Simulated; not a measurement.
**Which functional gives which lattice for LaC2?**

Starting cell:

```yaml
crystal:
  lattice:
    - [-1.96865, 1.96865, 3.28049]
    - [1.96865, -1.96865, 3.28049]
    - [1.96865, 1.96865, -3.28049]
  atoms:
    - { symbol: La, position: [0.00000, 0.00000, 0.00000] }
    - { symbol: C, position: [0.40134, 0.40134, 0.00000] }
    - { symbol: C, position: [0.59866, 0.59866, 0.00000] }
```

Plane waves and PAW, scalar-relativistic (no spin–orbit coupling), 8×8×8 k-mesh. No spin polarisation. In the setting of the table the starting cell (space group I4/mmm) has 4.303 × 4.303 × 4.303 Å, angles 125.5 / 125.5 / 80.6°. Each functional was followed to zero pressure with shape and atoms relaxed, then fitted over four more volumes within ±4 % of it.

(1) What cell, stiffness and gap does each give?

Answers

(1) 
| functional | V0 (Å³/atom) | cell | B0 (GPa) | B′ from the pressures | gap on the mesh | cutoff (eV) |
| --- | --- | --- | --- | --- | --- | --- |
| PBE + D4 | 16.67 | 4.282 × 4.282 × 4.282 Å, angles 125.6 / 125.6 / 80.5° | 94 | 4.7 | zero (metallic on this mesh) | 420 |
| RPBE + D4 | 16.72 | 4.285 × 4.285 × 4.285 Å, angles 125.6 / 125.6 / 80.6° | 90 | 4.7 | zero (metallic on this mesh) | 420 |
| r2SCAN + D4 | 16.98 | 4.304 × 4.304 × 4.304 Å, angles 125.5 / 125.5 / 80.7° | 95 | 4.6 | zero (metallic on this mesh) | 500 |
| revPBE + D4 | 16.66 | 4.281 × 4.281 × 4.281 Å, angles 125.6 / 125.6 / 80.5° | 91 | 4.7 | zero (metallic on this mesh) | 420 |
| PBEsol | 16.48 | 4.269 × 4.269 × 4.269 Å, angles 125.8 / 125.8 / 80.3° | 98 | 4.7 | zero (metallic on this mesh) | 420 |

The volumes span 3.0 %, from PBEsol to r2SCAN + D4. The stiffness doesn't follow the volume steadily: stiffest PBEsol (98 GPa at 16.48 Å³/atom), softest RPBE + D4 (90 GPa at 16.72 Å³/atom), yet r2SCAN + D4 is stiffer than RPBE + D4 in a larger cell (95 against 90 GPa).

Points behind the fit for r2SCAN + D4:

```json
{"V (Å³/atom)": "16.298", "E − Emin (meV/atom)": "8.72", "P (GPa)": "4.28"}
{"V (Å³/atom)": "16.638", "E − Emin (meV/atom)": "2.10", "P (GPa)": "2.02"}
{"V (Å³/atom)": "16.977", "E − Emin (meV/atom)": "0.00", "P (GPa)": "0.01"}
{"V (Å³/atom)": "17.317", "E − Emin (meV/atom)": "1.96", "P (GPa)": "-1.80"}
{"V (Å³/atom)": "17.656", "E − Emin (meV/atom)": "7.53", "P (GPa)": "-3.40"}
```

Timing: 30 of the runs behind this (inputs of 3 atoms) took 1.5 to 8 s of wall time each (median 3.5 s), on 4 threads of Arm Neoverse V2. Launch command: `dft run input.yaml --threads 4 --pin off --max-ram 6144MiB --backend cpu --events-out ev --progress --plain --runs-dir out`. The hosts were shared, so the times are rough. The program was a development build.
